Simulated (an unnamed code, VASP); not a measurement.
# Ga31As32H2 (V_Ga-H2): VASP beside the unnamed code

Aim: how closely do two programs agree when they are given the same cell, functional and k mesh? The cell is taken from a series of runs on this material, whose earlier steps may have relaxed, scaled, displaced or heated it; both programs get it as it stands.

Main program and level: unnamed code; plane waves, with VASP 6.6.1 beside it; PBE.

## (1) Set-up

The cell holds 65 atoms: 31 Ga, 32 As and 2 H. Its edges and angles: a = 11.487 Å, b = 11.487 Å, c = 11.487 Å, α = 90.0°, β = 90.0°, γ = 90.0°. It derives from GaAs (GaAs (F-43m)). Nearest the centre at fractional (0.500, 0.500, 0.500): H65 at 1.23 Å, H64 at 1.24 Å, As53 at 2.30 Å, As56 at 2.31 Å, As46 at 2.75 Å, As35 at 2.75 Å, Ga30 at 3.99 Å, Ga22 at 3.99 Å.

Structure file:

```cif
data_structure
_symmetry_space_group_name_H-M 'P 1'
_symmetry_Int_Tables_number 1
_cell_length_a 11.4870
_cell_length_b 11.4870
_cell_length_c 11.4870
_cell_angle_alpha 90.000
_cell_angle_beta 90.000
_cell_angle_gamma 90.000
_cell_volume 1515.72
loop_
_atom_site_label
_atom_site_type_symbol
_atom_site_fract_x
_atom_site_fract_y
_atom_site_fract_z
_atom_site_occupancy
Ga1 Ga 0.00078 0.99991 0.99961 1
Ga2 Ga 0.00032 0.25044 0.25013 1
Ga3 Ga 0.25181 0.99911 0.24967 1
Ga4 Ga 0.25182 0.25000 0.99884 1
Ga5 Ga 0.99695 0.99991 0.49963 1
Ga6 Ga 0.00074 0.24958 0.74996 1
Ga7 Ga 0.25182 0.00072 0.74955 1
Ga8 Ga 0.24762 0.24388 0.50234 1
Ga9 Ga 0.99695 0.49992 0.99962 1
Ga10 Ga 0.00073 0.75026 0.24928 1
Ga11 Ga 0.24766 0.50268 0.24364 1
Ga12 Ga 0.25180 0.74982 0.00038 1
Ga13 Ga 0.00072 0.49991 0.49962 1
Ga14 Ga 0.00033 0.74938 0.74908 1
Ga15 Ga 0.24770 0.49715 0.75558 1
Ga16 Ga 0.24765 0.75594 0.49687 1
Ga17 Ga 0.50143 0.99991 0.99963 1
Ga18 Ga 0.50524 0.24568 0.24539 1
Ga19 Ga 0.75117 0.99981 0.24994 1
Ga20 Ga 0.75116 0.25020 0.99949 1
Ga21 Ga 0.50221 0.99991 0.49961 1
Ga22 Ga 0.50709 0.25404 0.74547 1
Ga23 Ga 0.75117 0.00001 0.74929 1
Ga24 Ga 0.74772 0.25598 0.50481 1
Ga25 Ga 0.50222 0.49992 0.99961 1
Ga26 Ga 0.50708 0.74577 0.25374 1
Ga27 Ga 0.74777 0.50506 0.25562 1
Ga28 Ga 0.75117 0.74962 0.99972 1
Ga29 Ga 0.50523 0.75418 0.75387 1
Ga30 Ga 0.74776 0.49475 0.74359 1
Ga31 Ga 0.74773 0.74384 0.49442 1
As32 As 0.12432 0.12222 0.37430 1
As33 As 0.12435 0.37464 0.12198 1
As34 As 0.37670 0.12365 0.12336 1
As35 As 0.36319 0.36087 0.36062 1
As36 As 0.12699 0.12478 0.87478 1
As37 As 0.12694 0.37463 0.62487 1
As38 As 0.37911 0.12521 0.62599 1
As39 As 0.37913 0.37352 0.87433 1
As40 As 0.12694 0.62519 0.37436 1
As41 As 0.12698 0.87505 0.12445 1
As42 As 0.37911 0.62630 0.12489 1
As43 As 0.37912 0.87462 0.37322 1
As44 As 0.12435 0.62517 0.87724 1
As45 As 0.12434 0.87759 0.62493 1
As46 As 0.36320 0.63899 0.63863 1
As47 As 0.37668 0.87619 0.87590 1
As48 As 0.62876 0.12572 0.37630 1
As49 As 0.62876 0.37658 0.12540 1
As50 As 0.87675 0.12511 0.12482 1
As51 As 0.87637 0.37519 0.37490 1
As52 As 0.62713 0.12497 0.87453 1
As53 As 0.61732 0.38493 0.61463 1
As54 As 0.87540 0.12613 0.62486 1
As55 As 0.87540 0.37466 0.87342 1
As56 As 0.61733 0.61490 0.38456 1
As57 As 0.62715 0.87484 0.12470 1
As58 As 0.87541 0.62517 0.12582 1
As59 As 0.87539 0.87369 0.37439 1
As60 As 0.62875 0.62325 0.87382 1
As61 As 0.62875 0.87411 0.62292 1
As62 As 0.87636 0.62462 0.62432 1
As63 As 0.87676 0.87470 0.87440 1
H64 H 0.44114 0.43600 0.43594 1
H65 H 0.44128 0.56391 0.56340 1
```

## (2) the unnamed code: single point, PBE

The unnamed code runs on its default PAW (the set named soft_2) files.

A single point takes one fixed geometry, so differences don't come from the geometry; what else differs is listed under the comparison.

The input, input.yaml:

```yaml
crystal:
  checkpoint: "../q0_M1.relax_smeared.run"
  host: checkpoint
basis:
  ecutwfc: 420
  xc_grid: 2
hamiltonian:
  xc: pbe
kpoints:
  mp_grid: { grid: [2, 2, 2], shift: [0.5, 0.5, 0.5] }
magnetization:
  spin_polarized: true
  initial_magnetization: 1
  spin_locking: { lock_magnetization: hard }
scf:
  occupations: { method: fermi_dirac, width: 0.01 }
  max_iter: 80
output:
  forces: true
  eigenvalues: true
  charged_corrections:
    epsilon: 15.8
    static_epsilon: 18.01
    defect_position: [0.5, 0.5, 0.5]
  eigenstates: { localisation: true }
  populations: true
  efg: {}
checkpoint:
  read: "../q0_M1.relax_smeared.run"
  write: "../q0_M1.point.run"
  compress: false
  write_wavefunctions: false
  write_every: 100000
```

Run with:

```console
> dft run input.yaml --threads 4 --pin off --max-ram 14131MiB --backend cpu --events-out ev --progress --plain --runs-dir out
```

Numbers of over 12 decimals in the logs are rounded to 6 here.

Log:

```text
crystal.checkpoint: the structure is that of <dir>, a `relax` run, at its step 6: its result, under pbe at a charge of 0 e; 65 atoms read, 0 with a starting moment; crystal.structure_sha256 for this input is
Engine: dft, aarch64-unknown-linux-gnu
Pseudopotentials: kind: paw
Pseudopotential: Ga, paw, valence charge 13, recommended cutoff 420 eV (normal), Ga.paw
Pseudopotential: As, paw, valence charge 15, recommended cutoff 420 eV (normal), As.paw
Pseudopotential: H, paw, valence charge 1, recommended cutoff 420 eV (normal), H.paw
Functional definition: PBE
  parameter kappa = 0.804
  parameter beta = 0.066725
  exchange = pbe_x(kappa = kappa, mu = beta*pi^2/3)
  correlation = pbe_c(beta = beta)
Crystal: 65 atoms, lattice volume = 1515.719 Å³
Basis set: ecut = 420 eV, 29423 PW (Γ), exchange–correlation on 160×160×160 points (8 copies of the dense FFT grid, shifted against one another)
Bands: 532, of which v1, the nominal top of the filled ones, is band 443 counted from 1 (442 counted from 0)
Symmetry: 1 space group operations
Space group: P1 (ITA 1), of the structure as read, at distance tolerance 1.1e-4 Å
Magnetic group: BNS 1.1 (UNI 1), of the structure as read, at distance tolerance 1.1e-4 Å
k-points: 4 of 8 (time reversal used)
Non-local potential: Ga, projectors of the file, l = 0: 2, l = 1: 2, l = 2: 3, l = 3: 1
Non-local potential: As, projectors of the file, l = 0: 2, l = 1: 2, l = 2: 3, l = 3: 1
Non-local potential: H, projectors of the file, l = 0: 2, l = 1: 1
PAW form: soft (Blöchl's): semilocal exchange-correlation on the pseudo side does not see the compensation charge
PAW one-centre angular grid: Ga, 590 points (default); XC on 64 Gauss nodes
PAW one-centre angular grid: As, 590 points (default); XC on 64 Gauss nodes
PAW one-centre angular grid: H, 110 points (default); XC on 64 Gauss nodes
Initial density: read from a saved state, or passed on in memory by an earlier SCF of this step, an earlier step, the calling program or the single point that the run made first
Starting moments: Σ|m| = 1 μB on 65 of 65 sites; this step starts from the density that it was given
Initial wavefunctions: pseudopotential atomic-orbital guess — the wavefunctions supplied were not used: wavefunction packing (Γ-real/complex/spinor) differs
Functional: x = pbe(κ = 0.804, μ = 0.219515), c = pbe(β = 0.066725)
iter 1 solved again at ethr=1.85e-5 eV; its pass at ethr=3.10e-3 eV (dr2=1.64e-1 eV) is discarded
SCF iter   1: F=—  HF=-272721.908903 eV  |F-HF|=—  |Δ(HF+E_count)|=         —  Δρ=1.44e-3 (↑1.41e-3 ↓1.44e-3)  dr2=1.63e-1  dr2_m=9.43e-4  M=1.000 μB ∫|m|=1.065 μB  β_m=0.30  ethr=1.85e-5  ⟨swp⟩=4.0  Hψ=20141  notcnv=0
preconditioner: auto → Resta (q_TF=auto, 2.494 Å⁻¹)  ε∞=3.5  [insulator: Δε(μ)=0.098 eV  Ē_g=14.216 eV  σ=0.010 eV  W_gap=0.99  n_scr=388 (ndim 8)  ℏωp=22.7 eV  f_vac=0.103  D(μ)=0.75/eV (n_scr^D=0)  ε∞_Penn≈3.5]
spin=Collinear: Resta preconditioning applied to the charge; magnetization (m = ρ↑ − ρ↓) channel mixes plain (no charge-response kernel on spin).
SCF iter   2: F=—  HF=-272721.887336 eV  |F-HF|=—  |Δ(HF+E_count)|=   2.16e-2  Δρ=1.03e-3 (↑1.00e-3 ↓1.03e-3)  dr2=7.74e-2  dr2_m=5.57e-4  M=1.000 μB ∫|m|=1.062 μB  β_m=0.61  ethr=1.84e-5  ⟨swp⟩=2.5  Hψ=4974  notcnv=0
SCF iter   3: F=—  HF=-272721.876114 eV  |F-HF|=—  |Δ(HF+E_count)|=   1.12e-2  Δρ=2.19e-4 (↑2.12e-4 ↓2.19e-4)  dr2=3.98e-3  dr2_m=3.11e-5  M=1.000 μB ∫|m|=1.056 μB  β_m=0.60  ethr=8.75e-6  ⟨swp⟩=3.5  Hψ=6308  notcnv=0
SCF iter   4: F=—  HF=-272721.876666 eV  |F-HF|=—  |Δ(HF+E_count)|=   5.51e-4  Δρ=1.06e-4 (↑1.02e-4 ↓1.06e-4)  dr2=9.84e-4  dr2_m=4.58e-6  M=1.000 μB ∫|m|=1.055 μB  β_m=0.76  ethr=4.50e-7  ⟨swp⟩=2.0  Hψ=8432  notcnv=0
SCF iter   5: F=—  HF=-272721.877507 eV  |F-HF|=—  |Δ(HF+E_count)|=   8.41e-4  Δρ=4.24e-5 (↑4.20e-5 ↓4.24e-5)  dr2=8.18e-5  dr2_m=6.66e-8  M=1.000 μB ∫|m|=1.055 μB  β_m=0.66  ethr=1.11e-7  ⟨swp⟩=2.0  Hψ=6580  notcnv=0
SCF iter   6: F=—  HF=-272721.877338 eV  |F-HF|=—  |Δ(HF+E_count)|=   1.68e-4  Δρ=1.71e-5 (↑1.65e-5 ↓1.71e-5)  dr2=1.37e-5  dr2_m=1.18e-7  M=1.000 μB ∫|m|=1.055 μB  β_m=0.83  ethr=9.24e-9  ⟨swp⟩=2.0  Hψ=7716  notcnv=0
SCF iter   7: F=—  HF=-272721.877373 eV  |F-HF|=—  |Δ(HF+E_count)|=   3.42e-5  Δρ=4.14e-6 (↑4.00e-6 ↓4.14e-6)  dr2=1.19e-6  dr2_m=1.15e-8  M=1.000 μB ∫|m|=1.055 μB  β_m=0.86  ethr=1.55e-9  ⟨swp⟩=2.0  Hψ=6272  notcnv=0
SCF iter   8: F=—  HF=-272721.877375 eV  |F-HF|=—  |Δ(HF+E_count)|=   2.80e-6  Δρ=1.41e-6 (↑1.39e-6 ↓1.41e-6)  dr2=2.89e-7  dr2_m=7.84e-10  M=1.000 μB ∫|m|=1.055 μB  β_m=0.73  ethr=1.34e-10  ⟨swp⟩=2.0  Hψ=7796  notcnv=0
SCF iter   9: F=-272721.877375 eV  HF=-272721.877375 eV  |F-HF|=3.08e-8  |Δ(HF+E_count)|=   2.82e-8  Δρ=7.08e-7 (↑6.32e-7 ↓7.08e-7)  dr2=2.70e-8  dr2_m=5.16e-10  M=1.000 μB ∫|m|=1.055 μB  ethr=1.13e-11  ⟨swp⟩=3.0  Hψ=11368  notcnv=0
SCF 1 converged in 9 iterations: F = -272721.877375 eV  dr2 = 2.70e-8
[...]
k-point 3 ↓: bands = [... 439 lower, 6.7597, 7.0098, 7.1797, 7.4522, 8.4462, 8.8209, 9.1627, 9.1907, ... 85 higher]
--- Löwdin populations: 65 sites ---
  site symbol       q [e]    m [muB]
     0     Ga     12.9438     0.0005
     1     Ga     12.9445     0.0002
     2     Ga     12.9440     0.0018
     3     Ga     12.9440     0.0018
     4     As     15.0169     0.0180
     5     As     15.0169     0.0180
     6     As     15.0163     0.0135
     7     As     14.9255     0.0154
     8     Ga     12.9477     0.0023
     9     Ga     12.9427    -0.0002
    10     Ga     12.9440     0.0018
    11     Ga     12.9462     0.0019
    12     As     15.0107     0.0214
    13     As     15.0136     0.0122
    14     As     15.0124     0.0142
    15     As     15.0124     0.0142
    16     Ga     12.9476     0.0023
    17     Ga     12.9427    -0.0002
    18     Ga     12.9462     0.0019
    19     Ga     12.9440     0.0018
    20     As     15.0136     0.0122
    21     As     15.0107     0.0214
    22     As     15.0124     0.0142
    23     As     15.0124     0.0142
[...]
57     Ga     12.9490    -0.0010
    58     Ga     12.9490    -0.0011
    59     As     15.0150     0.0102
    60     As     15.0150     0.0102
    61     As     15.0162     0.0119
    62     As     15.0103     0.0240
    63      H      0.9686    -0.0002
    64      H      0.9686    -0.0002
  spilling = 0.001510 (of n_electrons = 885.000000)
```

It took 8.7 min on 4 threads of Arm Neoverse V2, shared host; peak memory 9 GiB.

## (3) VASP: single point, PBE

The same cell, functional, mesh and smearing now go to VASP, with its own data sets.

Lines of VASP's logs that name or quote its potential files are left out.

The input, INCAR:

```
SYSTEM = Ga31As32H2
PREC = Accurate
ENCUT = 400
EDIFF = 1E-06
NELM = 200
ISMEAR = -1
SIGMA = 0.01
LREAL = Auto
ALGO = Normal
GGA = PE
NBANDS = 328
ISPIN = 2
MAGMOM = 0 0 0 0 0 0 0 0 0 0 0 0 0 0 0 0 0 0 0 0 0 0.01 0 0 0 0.01 0 0 0 0 0 0.01 0.01 0.01 0 0.01 0.01 0.01 0.01 0.01 0.01 0.01 0.01 0.01 0.01 0 0.01 0.01 0.01 0.01 0.01 0.02 0.08 0.02 0.02 0.08 0.02 0.02 0.02 0.01 0.01 0.01 0.01 0 0
LORBIT = 11
LWAVE = .FALSE.
LCHARG = .FALSE.
ISIF = 2
ISYM = 0
NUPDOWN = 1
LASPH = .TRUE.
GGA_COMPAT = .FALSE.
KPAR = 4
```

The input, POSCAR:

```
Ga31As32H2
1.0
   11.4869895839      0.0000000000      0.0000000000
    0.0000000000      0.0000000000    -11.4869895839
    0.0000000000     11.4869895839      0.0000000000
Ga As H
31 32 2
Direct
    0.0007814364      0.9999142525      0.9996059529
    0.0003212589      0.2504448552      0.2501334509
    0.2518149051      0.9991087527      0.2496744874
    0.2518214127      0.2500023444      0.9988428032
    0.9969546103      0.9999132719      0.4996271783
    0.0007374843      0.2495774767      0.7499566009
    0.2518193024      0.0007249938      0.7495493145
    0.2476219756      0.2438810809      0.5023428207
    0.9969542409      0.4999163631      0.9996180712
    0.0007310824      0.7502592202      0.2492838549
    0.2476641853      0.5026761281      0.2436367463
    0.2518003604      0.7498235136      0.0003814071
    0.0007241814      0.4999114405      0.4996154658
    0.0003333387      0.7493754506      0.7490775011
    0.2476980765      0.4971535126      0.7555842818
    0.2476464167      0.7559409991      0.4968746018
    0.5014290313      0.9999102647      0.9996328553
    0.5052437763      0.2456824909      0.2453944442
    0.7511689507      0.9998115039      0.2499366349
    0.7511575910      0.2501996890      0.9994945923
    0.5022076570      0.9999148725      0.4996105305
    0.5070934102      0.2540438021      0.7454713059
    0.7511687876      0.0000116818      0.7492866125
    0.7477242739      0.2559833411      0.5048077579
    0.5022241011      0.4999205027      0.9996131476
    0.5070771019      0.7457746310      0.2537428619
    0.7477732049      0.5050626501      0.2556249396
    0.7511660487      0.7496186230      0.9997199517
    0.5052313894      0.7541840899      0.7538724565
    0.7477558055      0.4947469385      0.7435929718
    0.7477286690      0.7438449528      0.4944237826
    0.1243168489      0.1222220047      0.3742992590
    0.1243516985      0.3746350225      0.1219807485
    0.3766994186      0.1236536621      0.1233629837
    0.3631852284      0.3608727085      0.3606223500
    0.1269920969      0.1247809364      0.8747766335
    0.1269388467      0.3746340351      0.6248707854
    0.3791104907      0.1252063754      0.6259922207
    0.3791349580      0.3735171499      0.8743291507
    0.1269355103      0.6251927688      0.3743624005
    0.1269816294      0.8750457737      0.1244548628
    0.3791123606      0.6263038705      0.1248929529
    0.3791177813      0.8746237260      0.3732195773
    0.1243531571      0.6251686952      0.8772396892
    0.1243399199      0.8775885643      0.6249251709
    0.3632012949      0.6389890173      0.6386340811
    0.3766847931      0.8761918397      0.8758962436
    0.6287598525      0.1257153928      0.3762983661
    0.6287570096      0.3765756370      0.1254002955
    0.8767546323      0.1251133821      0.1248188199
    0.8763693363      0.3751945041      0.3749038432
    0.6271293359      0.1249652259      0.8745271460
    0.6173182602      0.3849341150      0.6146318729
    0.8753988064      0.1261293244      0.6248586259
    0.8754019412      0.3746602928      0.8734197669
    0.6173335652      0.6148977292      0.3845579710
    0.6271481976      0.8748387795      0.1247031802
    0.8754054324      0.6251683697      0.1258215603
    0.8753944823      0.8736945317      0.3743898003
    0.6287519545      0.6232487387      0.8738173146
    0.6287486639      0.8741089450      0.6229241442
    0.8763625741      0.6246196112      0.6243233707
    0.8767608595      0.8747002856      0.8743980296
    0.4411358588      0.4359973811      0.4359406201
    0.4412817306      0.5639110477      0.5634001641
```

The input, KPOINTS:

```
Points of the shifted mesh
8
Reciprocal
 0.2500000000  0.2500000000  0.2500000000 1
 0.2500000000  0.2500000000  0.7500000000 1
 0.2500000000  0.7500000000  0.2500000000 1
 0.2500000000  0.7500000000  0.7500000000 1
 0.7500000000  0.2500000000  0.2500000000 1
 0.7500000000  0.2500000000  0.7500000000 1
 0.7500000000  0.7500000000  0.2500000000 1
 0.7500000000  0.7500000000  0.7500000000 1
```

Potentials, in the order of the species: Ga_d, As and H (PBE family, release 64).

Run with:

```console
> mpirun -np 8 vasp_std
```

Log:

```text
[banner, memory and clock lines left out]
running    8 mpi-ranks, on    1 nodes
[...]
|                                                                             |
|           W    W    AA    RRRRR   N    N  II  N    N   GGGG   !!!           |
|           W    W   A  A   R    R  NN   N  II  NN   N  G    G  !!!           |
|           W    W  A    A  R    R  N N  N  II  N N  N  G       !!!           |
|           W WW W  AAAAAA  RRRRR   N  N N  II  N  N N  G  GGG   !            |
|           WW  WW  A    A  R   R   N   NN  II  N   NN  G    G                |
|           W    W  A    A  R    R  N    N  II  N    N   GGGG   !!!           |
|                                                                             |
|     For optimal performance we recommend to set                             |
|       NCORE = 2 up to number-of-cores-per-socket                            |
|     NCORE specifies how many cores store one orbital (NPAR=cpu/NCORE).      |
|     This setting can greatly improve the performance of VASP for DFT.       |
[...]
|     multi-core architectures or massively parallel machines. Do your        |
|     Unfortunately you need to use the default for GW and RPA                |
|     calculations (for HF NCORE is supported but not extensively tested      |
|     yet).                                                                   |
|                                                                             |

 LDA part: xc-table for (Slater+PW92), standard interpolation
 POSCAR, INCAR and KPOINTS ok, starting setup
[...]
entering main loop
       N       E                     dE             d eps       ncg     rms          rms(c)
DAV:   1     0.643528150338E+04    0.64353E+04   -0.19401E+05 10600   0.204E+03
DAV:   2     0.112220673236E+04   -0.53131E+04   -0.51993E+04 11344   0.587E+02
DAV:   4    -0.262702291402E+03   -0.15270E+03   -0.14943E+03 12984   0.653E+01
DAV:   5    -0.270702756819E+03   -0.80005E+01   -0.79129E+01 13712   0.165E+01    0.170E+01
[...]
DAV:  16    -0.266299958418E+03   -0.13737E-04   -0.11621E-04 15112   0.441E-02    0.481E-03
DAV:  17    -0.266299961234E+03   -0.28160E-05   -0.16064E-05 11424   0.144E-02    0.279E-03
DAV:  18    -0.266299961376E+03   -0.14203E-06   -0.19322E-06  6928   0.118E-02
   1 F= -.26629996E+03 E0= -.26629978E+03  d E =-.369414E-03  mag=     1.0000
```

From OUTCAR (step 3):

```text
  FREE ENERGIE OF THE ION-ELECTRON SYSTEM (eV)
  ---------------------------------------------------
  free  energy   TOTEN  =      -266.2999613758 eV

  energy  without entropy=     -266.2995919616  energy(sigma->0) =     -266.29977667

 magnetization (x)
# of ion       s       p       d       tot
------------------------------------------
    1       -0.001   0.001   0.001   0.002
    2       -0.001   0.001   0.001   0.001
    3       -0.000   0.002   0.001   0.002
    4       -0.000   0.002   0.001   0.002
    5       -0.001   0.003   0.001   0.004
    6       -0.001   0.001   0.001   0.002
    7       -0.000   0.002   0.001   0.002
    8       -0.000   0.002   0.001   0.002
    9       -0.001   0.003   0.001   0.004
   10       -0.001   0.001   0.001   0.002
   11       -0.000   0.002   0.001   0.002
   12       -0.000   0.002   0.001   0.002
   13       -0.000   0.001   0.001   0.001
[...]
--------------------------------------------------
tot          0.004   0.537   0.043   0.583

[... 1 further part left out ...]
```

The run ends at a pressure of 0.09 GPa, with forces up to 0.31 eV/Å.

## (4) Comparison

Known differences besides the potentials themselves: VASP starts from the moments at which the unnamed code ended; the data sets hold 885 valence electrons in the unnamed code (on its default PAW (the set named soft_2) files) and 565 in VASP; the cutoff is 420 eV in the unnamed code and 400 eV in VASP (PREC = Accurate, projectors in real space); site moments are counted in spheres of each program's own size. Total energies have different zeros and are not compared.

Both answers:

| quantity | unnamed code | VASP | difference |
| --- | --- | --- | --- |
| total moment, fixed by the input (μB) | 1.00 | 1.00 | 0.00 |
| moment on As56 (μB) | 0.08 | 0.08 | -0.01 |
| moment on As53 (μB) | 0.08 | 0.08 | -0.01 |

Forces on 7 of the 65 atoms, those with the largest forces and the largest differences (eV/Å; atoms numbered as in POSCAR):

| atom | unnamed code x, y, z | VASP x, y, z |
| --- | --- | --- |
| As35 | -0.044, -0.010, 0.008 | -0.090, -0.049, 0.048 |
| As46 | -0.043, 0.009, -0.008 | -0.093, 0.052, -0.047 |
| As53 | -0.041, -0.083, -0.083 | -0.052, -0.099, -0.096 |
| As56 | -0.040, 0.084, 0.083 | -0.055, 0.092, 0.094 |
| As62 | -0.071, -0.002, 0.001 | -0.075, 0.001, 0.001 |
| H64 | 0.131, 0.117, -0.118 | 0.189, 0.170, -0.171 |
| H65 | 0.130, -0.118, 0.119 | 0.188, -0.172, 0.172 |

The forces differ by 13 meV/Å r.m.s., which is 28.7 % of the r.m.s. force of 0.044 eV/Å (both taken over all components).

## (5) Outcome

| Item | Value |
| --- | --- |
| r.m.s. force difference (single point, PBE) | 13 meV/Å |

In words: The r.m.s. force difference is 13 meV/Å (single point, PBE), beyond the 12 meV/Å picked in this series as the mark of a large difference. The data sets hold unlike numbers of valence electrons (885 in the unnamed code and 565 in VASP), so part of the differences may come from the potentials. What causes the difference of the single point, PBE pair stays open here. How closely two codes agree says nothing of how well the functional describes the real material.

[Lines on the potential files, build, host, timing and source positions are cut from VASP's logs without a mark.]

[Logs are printed without paths, hosts, clocks, repeated set-up lines and the standing remarks that a program may print on its own settings, such as how far it seeks lower states.]

[Hosts, paths, dates, database ids (printed as entryN), source tags and the programs' standing remarks are cut or masked in the printed files.]

[VASP runs that did not converge can be left out without a line of their own.]
